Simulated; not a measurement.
**Calculated In-113 nuclear quadrupole resonance for InSb at a changed volume**

Cell: a COD entry, relaxed with PBE at fixed cell and then changed (volume scaled by 0.96, ions relaxed).

```xyz
4
Lattice="5.2846 0.0000 0.0000 0.0000 5.6348 0.0000 0.0000 0.0000 3.0216" Properties=species:S:1:pos:R:3 pbc="T T T"
In    0.0000    0.0000    0.4622
In    2.6423    2.8174   -0.4622
Sb    2.6423    0.0000    2.1150
Sb    0.0000    2.8174    0.9066
```

Sites (sets of like atoms) are named by element and the number of their first atom in this list.

Level of theory: DFT, PBE, plane waves and PAW, scalar-relativistic, 420 eV cutoff, Γ-centred 9×8×15 k-points, Fermi–Dirac smearing 0.05 eV.

In-113: I = 9/2, Q = 761.0 mb (year-2017 value). Static lattice, zero field.

Q: Predict the zero-field In-113 lines of each site.

A: For I = 9/2 and η = 0 the lines are |C_Q|/24 times 1, 2, 3 and 4; η shifts the lowest up most. At large η the states mix, and weaker lines appear at sums of the main ones; lines under 5 % of the strongest are left out.

```json
{"site": "In", "atoms": "1, 2", "V_zz (10²¹ V/m²)": "-5.25", "C_Q (MHz)": "-96.6", "η": "0.42", "line frequencies (MHz)": "7.44, 7.97, 11.6, 15.4, 15.9"}
```

Q: And for ¹¹⁵In (I = 9/2, Q = 772.0 mb) on In?

A: C_Q scales with Q to -98.0 MHz, with lines at 7.55, 8.08, 11.8, 15.6, 16.1 MHz.

The run finds no gap above 0.1 eV (a metal, or nearly one), so the gradients can move by 10 % or more with the k-mesh. Without spin–orbit coupling (the program notes it for In and Sb) the gradients can shift by some per cent, and by up to a factor of two, as the program warns. At this changed cell the PBE pressure is 18 GPa.

The relaxation (5 steps) took 2.9 min of wall time (2.8 min of CPU time) and 0.89 GiB at its peak, on 1 thread of Intel Xeon Platinum 8259CL CPU @ 2.50GHz (Skylake/Cascade Lake) (x86_64; 16 cores open to the job, memory cap 3.0 GiB, no GPU), a shared host with a load of 0.4 a core.
